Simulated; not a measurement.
Relaxed sheet of LuSi2:

```yaml
crystal:
  lattice:
    - [3.72017, 0.00000, 0.00000]
    - [-1.86008, 3.22176, 0.00000]
    - [0.00000, 0.00000, 30.00000]
  periodic: [true, true, false]
  atoms:
    - { symbol: Lu, position: [0.00000, 0.00000, 0.57287] }
    - { symbol: Si, position: [0.33333, 0.66667, 0.51203] }
    - { symbol: Si, position: [0.66667, 0.33333, 0.48177] }
```

The calculation used DFT PBE+D3(BJ), scalar-relativistic, plane waves, PAW. Plane waves to 420 eV, a k mesh through Γ of 15×15×1 on the computed 3-atom cell and Gaussian smearing (0.10 eV); no spin polarisation. No periodic images along c.

Atoms relax at each strain; gaps are the least on the k mesh and, where one was run, the band path; stress is positive in compression; a small gap beside an unstrained semimetal counts as not resolved, since a crossing can lie between the k points. Unstrained, the gap is none (metal or semimetal) and the thickness 2.733 Å.

Under strain along x (y held):

| strain (%) | ΔE (meV/cell) | σxx (N/m) | σyy (N/m) | gap | thickness (Å) |
| --- | --- | --- | --- | --- | --- |
| -2 | 11.3 | 1.53 | 0.48 | none (metal or semimetal) | 2.767 |
| +2 | 9.1 | -1.25 | -0.51 | none (metal or semimetal) | 2.694 |
| +5 | ? | ? | ? | ? | ? |

(1) Fill in the missing row.

Spin-orbit coupling is left out, which matters for the bands of heavy elements. The sheet is a generated trial structure of the MX2ene type, which may not exist.

Answers

(1) ΔE (meV/cell): 53.2, σxx (N/m): -2.58, σyy (N/m): -1.30, gap: none (metal or semimetal), thickness (Å): 2.625.

The stresses at ±2 % give C11 = 69 N/m along the strain and C12 = 25 N/m across it. The energy's curvature, (ΔE₊ + ΔE₋)/(ε²·A) with A = 11.99 Å², gives 68 N/m for C11.

Wall times with 3 atoms in the input, where recorded: PBE+D3(BJ) cell relaxation, 2.2 min; PBE+D3(BJ) relaxation (3 runs), 4.1 to 5.2 min each. They ran on 2 threads of Arm Neoverse N1. Launch command: `dft run input.yaml --threads 2 --pin off --max-ram 4096MiB --backend cpu --events-out ev --progress --plain --runs-dir out`. Each time covers all that its run computed. The hosts were shared, and the program was a development build.
